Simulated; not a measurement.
Level of theory: DFT PBE, scalar-relativistic, plane waves, PAW. Settings: cutoff 420 eV, Γ-centred meshes spaced at most about 0.3 Å⁻¹, and about 0.25 Å⁻¹ or finer for metals (2π included), Gaussian smearing. No spin polarisation.

Each guess is relaxed in cell and atoms at zero pressure, on a coarse mesh first where it starts far from rest and then on a converged one. The steps can't lower the symmetry of the start, but it can rise. Energies are static (0 K, no zero-point motion).

Two unrelaxed guesses for Ge₅As:

A.

```
CELL_PARAMETERS angstrom
3.22386 1.86130 3.87128
-3.22386 1.86130 3.87128
0.00000 -3.72259 3.87128
ATOMIC_POSITIONS crystal
Ge 0.18108 0.18108 0.18108
Ge 0.81892 0.81892 0.81892
Ge 0.00000 0.00000 0.50000
Ge 0.50000 0.00000 0.00000
Ge 0.00000 0.50000 0.00000
As 0.00000 0.00000 0.00000
```

B.

```
CELL_PARAMETERS angstrom
0.00000 3.92235 3.92235
3.92235 0.00000 3.92235
3.92235 3.92235 0.00000
ATOMIC_POSITIONS crystal
Ge 0.25000 0.25000 0.25000
Ge 0.12500 0.62500 0.62500
Ge 0.62500 0.62500 0.62500
Ge 0.62500 0.12500 0.62500
Ge 0.62500 0.62500 0.12500
As 0.00000 0.00000 0.00000
```

Question: Which guess leads to the lower structure, and by how much?

Answer: A ends lower, by 46 meV/atom. A: R-3m at 23.2 Å³/atom → R-3m at 21.0 Å³/atom; B: F-43m at 20.1 Å³/atom → F-43m at 20.1 Å³/atom. Counting Ge atoms around As (those within 1.25 times the shortest such distance or 1.15 times the sum of covalent radii; the shortest distance is added where it is long for a bond), the end of A has As 12 from 2.9 Å and the end of B has As 16 from 3.3 Å. End of A. Conventional cell: a = 5.407 Å, c = 14.923 Å. Ge on a site of symmetry 3m has 6 Ge at 3.00–3.13 Å, 3 As at 3.12 Å and 6 Ge at 3.62 Å; Ge on a site of symmetry 2/m is surrounded by 4 Ge at 2.70 Å, 2 As at 2.94 Å, 2 Ge at 3.00 Å and 4 Ge at 3.62 Å; around As lie 6 Ge at 2.94 Å and 6 Ge at 3.12 Å. End of B. Conventional cell: a = 7.847 Å. Around Ge on a site of symmetry 3m lie 6 Ge at 2.77–2.78 Å, 3 As at 3.25 Å and 3 Ge at 3.25 Å; around Ge on a site of symmetry -43m lie 12 Ge at 3.25 Å and 4 As at 3.40 Å; As is surrounded by 16 Ge at 3.25–3.40 Å.

Ends held by symmetry can be saddle points. Even the lowest of the cells shown lies +0.43 eV/atom against the elements. Some structure types and database cells were kept out of the candidates from the start, so a known form may be missing.
